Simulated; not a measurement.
Theory: DFT PBE, scalar-relativistic, plane waves, PAW. Cutoff 420 eV, Γ-centred meshes of about 0.25 Å⁻¹ or finer for metals and 0.3 Å⁻¹ for insulators (2π included), Gaussian smearing. Collinear spin where magnetic atoms keep a moment.

Relaxed structures of Zr₄VSe, with energies over the first row. Coordination counts V or Zr atoms around Se (for each partner element, those within 1.25 times its shortest distance or 1.15 times the sum of covalent radii, where it is the nearest in units of that sum or under 1.3; a plus sign parts groups by distance over the sum of covalent radii).

```json
{"#": "1", "form": "P4/mcc", "sites": "Zr 8m; V 2a; Se 2c", "V (Å³/atom)": "20.7", "coordination": "Se 8", "ΔE (meV/atom)": "0", "moments": "no moments"}
{"#": "2", "form": "P4/mmm", "sites": "Zr 2h, 2g; V 1a; Se 1d", "V (Å³/atom)": "20.3", "coordination": "Se 8+2", "ΔE (meV/atom)": "96", "moments": "ferromagnetic moments up to 1.6 μB"}
```

A further structure, relaxed alike (ferromagnetic moments up to 1.3 μB):

```yaml
crystal:
  lattice:
    - [3.33202, 0.00000, 0.00000]
    - [-1.66601, 2.88561, 0.00000]
    - [0.00000, 0.00000, 13.22085]
  atoms:
    - { symbol: Zr, position: [0.66667, 0.33333, 0.65840] }
    - { symbol: Zr, position: [0.00000, 0.00000, 0.85090] }
    - { symbol: Zr, position: [0.00000, 0.00000, 0.14910] }
    - { symbol: Zr, position: [0.66667, 0.33333, 0.34160] }
    - { symbol: V, position: [0.00000, 0.00000, 0.50000] }
    - { symbol: Se, position: [0.66667, 0.33333, 0.00000] }
```

Question: Place it among the others.

Answer: It is the highest, 111 meV/atom above row 1, with space group P-6m2 (No. 187) and 21.2 Å³/atom. Counting V or Zr atoms around Se, this cell has Se 6 and row 1 has Se 8. Around Zr on its first site lie 3 V at 2.84 Å and 9 Zr at 3.19–3.33 Å; around Zr on its second site lie 3 Se at 2.75 Å and 9 Zr at 3.19–3.33 Å; V is surrounded by 6 Zr at 2.84 Å and 6 V at 3.33 Å; Se has 6 Zr at 2.75 Å and 6 Se at 3.33 Å.

The k mesh leaves some 4 meV/atom of noise in the energy of each metallic cell. No Hubbard U is applied to the 3d shell of V. The magnetic state reached may not be the lowest. Trial moments fell under 0.15 μB along the way in P4/mcc; another start might hold them. With atoms moved at random, row 1 came back. Row 2 and the further cell had no clear such test and can be saddle points. Some candidate types were left out of the draw beforehand, so a known form may be missing.

Wall times, where recorded: PBE cell relaxation (4 runs, 6 to 12 atoms), 2.1 to 5.9 min each on one thread; PBE phonon run, 29 min on 3 threads. They ran on Intel Xeon 6975P-C (Granite Rapids). Launch command of the longest: `dft run input.yaml --threads 3 --pin off --max-ram 7680MiB --backend cpu --events-out ev --progress --plain --runs-dir out`. The times give a sense of scale, and aren't a controlled comparison. The hosts were shared, and the program was a development build.
